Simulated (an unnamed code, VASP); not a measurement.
**One calculation of SrTe, two programs**

File INCAR:

```
  PREC = Accurate
  ENCUT = 520
  EDIFF = 1E-6
  ISMEAR = -1
  SIGMA = 0.02
  LREAL = F
  LASPH = T
  NELM = 100
  ALGO = Fast
  ISIF = 2
  LWAVE = F
  LCHARG = T
  GGA = PE
  LELF = T
  LVHAR = T
  NBANDS = 15
```

File KPOINTS:

```
Automatic mesh
0
Gamma
  6 6 6
```

File POSCAR:

```
SrTe
1.0
    0.0000000000      3.2518401832      3.3527582052
    3.2518401832      0.0000000000      3.3527582052
    3.2518401832      3.2518401832      0.0000000000
Sr Te
1 1
Direct
    0.0000000000      0.0000000000      0.0000000000
    0.5000000000      0.5000000000      0.5000000000
```

Input for the unnamed code:

```yaml
crystal:
  lattice:
    - [0.0, 3.2518401832, 3.3527582052]
    - [3.2518401832, 0.0, 3.3527582052]
    - [3.2518401832, 3.2518401832, 0.0]
  atoms:
    - { symbol: Sr, position: [0.0, 0.0, 0.0] }
    - { symbol: Te, position: [0.5, 0.5, 0.5] }
kpoints:
  mp_grid: { grid: [6, 6, 6] }
  band_path:
    path:
      - [0.0, 0.0, 0.0]
      - [0.5, 0.0, 0.5]
      - [0.625, 0.25, 0.625]
      - [0.375, 0.375, 0.75]
      - [0.5, 0.5, 0.5]
      - [0.5, 0.25, 0.75]
      - [0.0, 0.5, 0.5]
    npoints: 1
hamiltonian:
  xc: pbe
scf:
  occupations: { method: fermi_dirac, width: 0.02 }
  n_extra_bands: 4
output:
  forces: true
  stress: true
  eigenvalues: true
  write_density: true
  write_potential: true
  elf: true
  volumetric_format: npy
```

Change from the starting cell: biaxial_xy strain -3.0%.

Alike in both runs: task single point; functional PBE; k mesh 6 × 6 × 6; occupations fermi-dirac, width 0.02 eV; no spin polarisation.

|  | VASP | unnamed code |
| --- | --- | --- |
| version | VASP 6.6.1 | unnamed code |
| potentials or method | VASP PAW PBE potentials, release 64 (Sr_sv, Te) | plane waves, PAW |
| plane-wave cutoff (eV) | 520 | 420 |
| valence electrons in the cell | 16 | 26 |

VASP gave:

- gap on the k mesh at the Fermi level (eV): 1.56
- pressure (GPa): 2.7
- largest component of the traceless stress (GPa): 1.73

**Question.** Estimate the unnamed code's values.

**Answer.** gap on the k mesh at the Fermi level (eV): 1.59; pressure (GPa): 2.6; largest component of the traceless stress (GPa): 1.71.

With one functional, cell and mesh, what is left measures potentials, basis and numerics. The two sets of potentials don't hold the same shells in valence.

Caveats: spin-orbit coupling is left out, which moves the levels of the heavy elements. A k mesh can miss the band edges.

Time and hardware:

- unnamed code: 3.4 s of wall time on 4 threads (processor not recorded), started by `dft run input.yaml --threads 4 --pin off --max-ram 3686MiB --backend cpu --events-out ev --progress --plain --runs-dir out`.

Each run was timed once on a host shared with other jobs, which can slow it. A run may also have computed things that aren't shown. The unnamed code was a development build. These times show the scale of the cost.
